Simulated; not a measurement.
# Relaxing rhodium (diamond)

Method: DFT, BLYP, plane waves (420 eV) with PAW, scalar-relativistic. (PAW data from PBE, frozen cores regenerated.)

k-point mesh 10×10×10, Fermi-Dirac smearing 0.1 eV, no spin polarisation. Cell and atoms relax.

Starting structure:

```yaml
crystal:
  lattice:
    - [0.0, 2.647863974, 2.647863974]
    - [2.647863974, 0.0, 2.647863974]
    - [2.647863974, 2.647863974, 0.0]
  atoms:
    - { symbol: Rh, position: [0.125, 0.125, 0.125] }
    - { symbol: Rh, position: [0.875, 0.875, 0.875] }
hamiltonian:
  xc: blyp
  pseudopotentials:
    kind: paw
    paw:
      Rh: "pseudopotentials/Rh.paw"
basis:
  ecutwfc: 420
  fft_grid_basis: typed
kpoints:
  mp_grid: { grid: [10, 10, 10], shift: [0, 0, 0] }
magnetization:
  spin_polarized: false
scf:
  occupations: { method: fermi_dirac, width: 0.1 }
relax:
  max_steps: 60
  f_tol: 0.01
  cell: {}
```

**Question.** What cell does the relaxation end in?

**Answer.** Fd-3m with a = 5.616 Å; 22.14 Å³ per atom against 18.56 at the start (19.2 %).

**Question.** How much energy does the relaxation gain?

**Answer.** 279.3 meV per atom.

Path of the relaxation (the plane waves are chosen anew near the end, which can shift the energy a little):

```
step  E − E(final) (meV/atom)  V (Å³/atom)  P (GPa)  max force (eV/Å)
   0                   279.34       18.565    29.87             0.000
   1                    10.27       21.414     3.81             0.000
   2                     3.18       21.905     0.99             0.000
   3                     2.67       22.083     0.05             0.000
   4                     2.67       22.093     0.00             0.000
   5                     0.03       22.093     0.23             0.000
   6                     0.01       22.137     0.01             0.000
   7                     0.00       22.137     0.01             0.000
```

Time and hardware: the BLYP relaxation behind this (2 atoms in its input) took 7.8 s on 2 threads of Arm Neoverse V1. Launch command: `dft run input.yaml --threads 2 --pin off --max-ram 5120MiB --backend cpu --events-out ev --progress --plain --runs-dir out`. The host was shared with other jobs. The program was a development build.
